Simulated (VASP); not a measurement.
**Results of a VASP single-point calculation on Li2S (strained antifluorite)**

POSCAR

```
S  Li
 1.0000000000000000
     0.0000000000000000    2.7741618611000001    2.8795675376999998
     2.7741618611000001    0.0000000000000000    2.8795675376999998
     2.7741618611000001    2.7741618611000001    0.0000000000000000
 S   Li
   1   2
Cartesian
  0.0000000000000000  0.0000000000000000  0.0000000000000000
  1.3870809305500000  1.3870809305500000  1.4397837688499999
  4.1612427916500003  4.1612427916500003  4.3193513065499998
```

* gap between bands v and c: 3.26 eV
* least direct gap: 4.45 eV

Band v is the last that the valence electrons fill when counted band by band, and c is the next. Levels in eV from the top of v:

```json
{"point": "Γ", "v−1": "0.00", "v": "0.00", "c": "4.45", "c+1": "6.16"}
{"point": "X", "v−1": "-1.61", "v": "-1.61", "c": "3.26", "c+1": "7.11"}
{"point": "K", "v−1": "-2.18", "v": "-1.14", "c": "4.72", "c+1": "8.33"}
{"point": "L", "v−1": "-0.69", "v": "-0.48", "c": "6.10", "c+1": "6.58"}
{"point": "W", "v−1": "-1.91", "v": "-1.87", "c": "5.56", "c+1": "7.58"}
```

**Question.** Which of these levels of theory gave these results?
A. PBE
B. PBE0
C. r²SCAN
D. LDA
E. PBEsol
F. PBE with spin–orbit coupling
G. HSE06

**Answer.** A.

The INCAR was:

```
ENCUT = 520
LCHARG = .TRUE.
LWAVE = .FALSE.
LELF = .TRUE.
PREC = Accurate
NELM = 120
IBRION = -1
ISMEAR = -1
GGA = PE
SIGMA = 0.02
LASPH = .TRUE.
LREAL = .FALSE.
EDIFF = 1E-7
NBANDS = 13
ISIF = 2
NSW = 0
```

The PBE single point behind this (3 atoms in its input) took 52 s (wall time) on one MPI rank of Intel Xeon Platinum 8488C. Launch command: `mpirun -np 1 vasp_std`. The host was shared, so the time is rough.
